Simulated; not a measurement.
**NaScSe2 (NaFeO2 type): a single-point run**

The task is a single-point run on NaScSe2 (NaFeO2 type). The structure is shown as the input types it.

Computed with an electronic-structure code (DFT PBE, scalar-relativistic, plane waves, PAW, unless a step's input says otherwise).

3 further runs of the same task are left out: 3 that didn't finish.

## (1) The system as given

Symmetry: R-3m, No. 166, trigonal system. The conventional cell has a = 3.941 Å, b = 3.941 Å, c = 20.885 Å, α = 90.00°, β = 90.00°, γ = 120.00°. Around Na (site symmetry -3m) lie 6 Se at 3.01 Å. Sc (site symmetry -3m) has 6 Se at 2.73 Å as nearest neighbours. Se (site symmetry 3m) is surrounded by 3 Sc at 2.73 Å and 3 Na at 3.01 Å.

Coordinates:

```cif
data_structure
_symmetry_space_group_name_H-M 'R-3m:H'
_symmetry_Int_Tables_number 166
_cell_length_a 3.9407
_cell_length_b 3.9407
_cell_length_c 20.8851
_cell_angle_alpha 90.000
_cell_angle_beta 90.000
_cell_angle_gamma 120.000
_cell_volume 280.87
loop_
_atom_site_label
_atom_site_type_symbol
_atom_site_symmetry_multiplicity
_atom_site_Wyckoff_symbol
_atom_site_fract_x
_atom_site_fract_y
_atom_site_fract_z
_atom_site_occupancy
Na1 Na 3 b 0.66667 0.33333 0.83333 1
Sc1 Sc 3 a 0.00000 0.00000 0.00000 1
Se1 Se 6 c 0.33333 0.66667 0.92736 1
```

## (2) Input and run

Contents of input.yaml:

```yaml
crystal:
  lattice:
    - [1.970342553105, 1.137577803414, 6.961711748103]
    - [-1.970342553105, 1.137577803414, 6.961711748103]
    - [0.0, -2.275155606878, 6.961711748095]
  atoms:
    - { symbol: Na, position: [0.5, 0.5, 0.5] }
    - { symbol: Sc, position: [0.0, 0.0, 0.0] }
    - { symbol: Se, position: [0.2606927287, 0.2606927287, 0.2606927287] }
    - { symbol: Se, position: [0.7393072713, 0.7393072713, 0.7393072713] }
basis:
  ecutwfc: 420
  ecutrho_ratio: 4
kpoints:
  mp_grid: { grid: [10, 10, 10] }
hamiltonian:
  xc: pbe
scf:
  occupations: { method: gaussian, width: 0.05 }
  convergence: { dr2_threshold: 1.0e-20 }
  max_iter: 50
output:
  forces: true
  stress: true
```

Started as:

```bash
dft run input.yaml --threads 2 --pin off --max-ram 2662MiB --backend cpu --events-out ev --progress --plain --runs-dir out
```

The log of the run (excerpt; [...] marks lines left out):

```text
Warning: RAYON_NUM_THREADS=2 ignored (pool sized by the plan → 2); use --threads N
[...]
Pseudopotentials: kind: paw
Pseudopotential: Na, paw, valence charge 9, recommended cutoff 420 eV (normal), Na.paw
Pseudopotential: Sc, paw, valence charge 11, recommended cutoff 420 eV (normal), Sc.paw
Pseudopotential: Se, paw, valence charge 16, recommended cutoff 420 eV (normal), Se.paw
Functional definition: PBE
[...]
Crystal: 4 atoms, lattice volume = 93.625 Å³
Basis set: ecut = 420 eV, 1835 PW (Γ), FFT grids on a1−a3, a2−a3, a3, exchange–correlation on 54×54×100 points (8 copies of the dense FFT grid, shifted against one another)
Bands: 30, of which v1, the nominal top of the filled ones, is band 26 counted from 1 (25 counted from 0)
Symmetry: 12 space group operations
Space group: R-3m (ITA 166), of the structure as read, at distance tolerance 4.5e-5 Å
k-points: 116 of 1000
[...]
SCF iter   1: F=—  HF=-14566.746293 eV  |F-HF|=—  |Δ(HF+E_count)|=         —  Δρ=6.73e-4  dr2=3.58e-4  ethr=1.77e-3  ⟨swp⟩=5.9  Hψ=12062  notcnv=0
[...]
SCF iter  18: F=-14566.746877 eV  HF=-14566.746877 eV  |F-HF|=0.00e0  |Δ(HF+E_count)|=    0.00e0  Δρ=1.46e-12  dr2=5.53e-21  ethr=1.00e-12  ⟨swp⟩=1.0  Hψ=3944  notcnv=0
[...]
SCF converged after 18 iterations
Free energy (F): -14566.746877 eV
[...]
E sigma→0 (E₀):  -14566.746877 eV
Fermi energy:    7.654469 eV
[...]
--- Forces (eV/Å), atoms counted from 1 ---
  atom   1  Na    -0.00000000     0.00000000     0.00000000
  atom   2  Sc    -0.00000000    -0.00000000     0.00000000
  atom   3  Se    -0.00000000    -0.00000000     0.00009003
  atom   4  Se     0.00000000     0.00000000    -0.00009003
[...]
--- Stress (GPa, compression-positive) ---
       -0.003503       0.000000       0.000000
        0.000000      -0.003503       0.000000
        0.000000       0.000000      -0.007529
  P = ⅓ Tr σ = -0.0048 GPa (-0.048 kbar)
```

It took 14 s on 2 threads of Arm Neoverse V2, shared host; peak memory 0.53 GiB.

## (3) Can this be trusted?

The run converged and reported no error. Convergence says nothing about whether the input makes sense.

The suspect setting: scf.convergence.dr2_threshold is 1.0e-20. The risk: threshold needlessly tight. Once met, so tight a threshold does no harm; it costs cycles.

To check: delete scf.convergence.dr2_threshold (the default then holds).

## (4) Second run, to compare

Besides the cure, the input differs in scf.max_iter, kpoints.band_path, scf.n_extra_bands, output requests.

Contents of input.yaml:

```yaml
crystal:
  lattice:
    - [1.9703425531, 1.1375778034, 6.9617117481]
    - [-1.9703425531, 1.1375778034, 6.9617117481]
    - [0.0, -2.2751556069, 6.9617117481]
  atoms:
    - { symbol: Na, position: [0.5, 0.5, 0.5] }
    - { symbol: Sc, position: [0.0, 0.0, 0.0] }
    - { symbol: Se, position: [0.2606927287, 0.2606927287, 0.2606927287] }
    - { symbol: Se, position: [0.7393072713, 0.7393072713, 0.7393072713] }
basis:
  ecutwfc: 420
  ecutrho_ratio: 4
kpoints:
  mp_grid: { grid: [10, 10, 10] }
  band_path:
    path:
      - [[0.0, 0.0, 0.0], [0.5, 0.5, 0.5], [0.81553256, 0.18446744, 0.5]]
      - [[0.5, -0.18446744, 0.18446744], [0.5, 0.0, 0.0], [0.0, 0.0, 0.0], [0.34223372, -0.34223372, 0.0]]
      - [[0.65776628, 0.0, 0.34223372], [0.5, 0.0, 0.5], [0.0, 0.0, 0.0]]
    npoints: 14
hamiltonian:
  xc: pbe
scf:
  occupations: { method: gaussian, width: 0.05 }
  n_extra_bands: 17
output:
  forces: true
  stress: true
  eigenvalues: true
  populations: true
  dos: { projected: true, de: 0.02, nscf_kmesh: { grid: [15, 15, 15] } }
  bader: true
  write_density: true
  write_potential: true
  elf: true
  volumetric_format: npy
```

Started as:

```bash
dft run input.yaml --threads 2 --pin off --max-ram 2662MiB --backend cpu --events-out ev --progress --plain --runs-dir out
```

The main lines of its log:

```text
[...]
Basis set: ecut = 420 eV, 1835 PW (Γ), FFT grids on a1−a2, a2, −a2+a3, exchange–correlation on 54×100×54 points (8 copies of the dense FFT grid, shifted against one another)
[...]
k-points: 116 of 1000
[...]
SCF iter   1: F=—  HF=-14566.746886 eV  |F-HF|=—  |Δ(HF+E_count)|=         —  Δρ=6.84e-4  dr2=3.56e-4  ethr=1.77e-3  ⟨swp⟩=5.4  Hψ=20542  notcnv=0  defer=373
preconditioner: auto → Resta (q_TF=auto, 2.474 Å⁻¹)  ε∞=2.6  [insulator: Δε(μ)=1.285 eV  Ē_g=12.043 eV  σ=0.050 eV  W_gap=1.00  n_scr=28 (ndim 8)  ℏωp=15.4 eV  f_vac=0.055  D(μ)=0.00/eV (n_scr^D=0)  ε∞_Penn≈2.6]
SCF iter   2: F=—  HF=-14566.746800 eV  |F-HF|=—  |Δ(HF+E_count)|=   8.58e-5  Δρ=3.38e-4  dr2=7.66e-5  ethr=6.84e-7  ⟨swp⟩=2.0  Hψ=8784  notcnv=0  defer=590
[...]
SCF iter   5: F=—  HF=-14566.746877 eV  |F-HF|=—  |Δ(HF+E_count)|=   3.22e-6  Δρ=2.18e-5  dr2=9.45e-7  ethr=6.00e-9  ⟨swp⟩=2.0  Hψ=4649  notcnv=0  defer=590
SCF iter   6: F=-14566.746877 eV  HF=-14566.746877 eV  |F-HF|=3.17e-8  |Δ(HF+E_count)|=   9.13e-8  Δρ=7.38e-6  dr2=4.02e-8  ethr=1.92e-10  ⟨swp⟩=11.5  Hψ=35139  notcnv=0
[...]
SCF converged after 6 iterations
Free energy (F): -14566.746877 eV
[...]
E sigma→0 (E₀):  -14566.746877 eV
Fermi energy:    7.654456 eV
[...]
  P = ⅓ Tr σ = -0.0050 GPa (-0.050 kbar)
[...]
```

It took 52 s on 2 threads of Arm Neoverse V2, shared host; peak memory 0.96 GiB.

Axes a, b and c in the maps are those of this run's conventional cell (a, b, c = 3.941, 3.941, 20.885 Å).

Density in a lattice plane of the grid's cell (edges 3.94 and 20.89 Å, at 0.000 of the third edge), which holds Na and Sc and Se.

Values in e/Å³, 12 rows by 6 columns:
```
 0.05  0.08  0.21  0.34  0.21  0.08
 0.04  0.03  0.03  0.05  0.03  0.03
28.44  1.95  0.22  0.06  0.22  1.96
 0.14  0.12  0.12  0.17  0.12  0.12
 0.03  0.07  0.21  0.36  0.21  0.07
20.73  1.66  0.03  0.03  0.03  1.66
 0.03  0.07  0.21  0.36  0.21  0.07
 0.14  0.12  0.12  0.17  0.12  0.12
28.44  1.96  0.22  0.06  0.22  1.95
 0.04  0.03  0.03  0.05  0.03  0.03
 0.05  0.08  0.21  0.34  0.21  0.08
 7.35  2.55  0.12  0.10  0.12  2.55
```
Columns run along the first of these edges and rows up along the second, over one cell in 6 and 12 even steps from the bottom left corner. Atoms in the plane (fractional): Na at (1.00, 0.50), Sc at (0.00, 0.00), Se at (1.00, 0.26), Se at (0.00, 0.74).

ELF in the same plane.

Values, 12 rows by 6 columns:
```
0.05 0.25 0.69 0.75 0.69 0.25
0.21 0.09 0.01 0.01 0.01 0.09
0.22 0.75 0.68 0.10 0.68 0.75
0.47 0.30 0.06 0.06 0.06 0.30
0.03 0.19 0.69 0.79 0.69 0.19
0.15 0.56 0.01 0.04 0.01 0.56
0.03 0.19 0.69 0.79 0.69 0.19
0.47 0.30 0.06 0.06 0.06 0.30
0.22 0.75 0.68 0.10 0.68 0.75
0.21 0.09 0.01 0.01 0.01 0.09
0.05 0.25 0.69 0.75 0.69 0.25
0.00 0.70 0.06 0.16 0.06 0.70
```
Columns run along the first of these edges and rows up along the second, over one cell in 6 and 12 even steps from the bottom left corner. Atoms in the plane (fractional): Na at (1.00, 0.50), Sc at (0.00, 0.00), Se at (1.00, 0.26), Se at (0.00, 0.74).

Both are smooth fields of the valence electrons: close to the nuclei they are not physical.

Outside the cores ELF peaks at 0.83 beside Se, off the lines to its neighbours, 0.9 Å from Se; 0.83 in the shell around Se, 0.9 Å from Se.

```
       run     ending  energy change  pressure (GPa)  gap (eV)  force (eV/Å)  cycles  time
 first try  converged   0.0 meV/atom             0.0      1.29          0.00      18  14 s
second try  converged              0             0.0      1.29          0.00       6  52 s
```

## (5) Summary of results

| quantity | value |
| --- | --- |
| first try | converged, 18 SCF cycles |
| setting under test | dr2_threshold 1.0e-20 |
| second try | converged, 6 SCF cycles |
| energy (zero set by the potentials) | -14566.7469 eV |
| pressure | 0.00 GPa |
| gap on the mesh | 1.29 eV |
| largest force | 0.000 eV/Å |

In words: Both runs end at the same energy: the doubtful setting did not spoil the result here, but it cost 18 cycles against 6.

The gaps are Kohn-Sham values of a semilocal functional, not quasiparticle or optical gaps. Such gaps usually fall short of the measured ones.
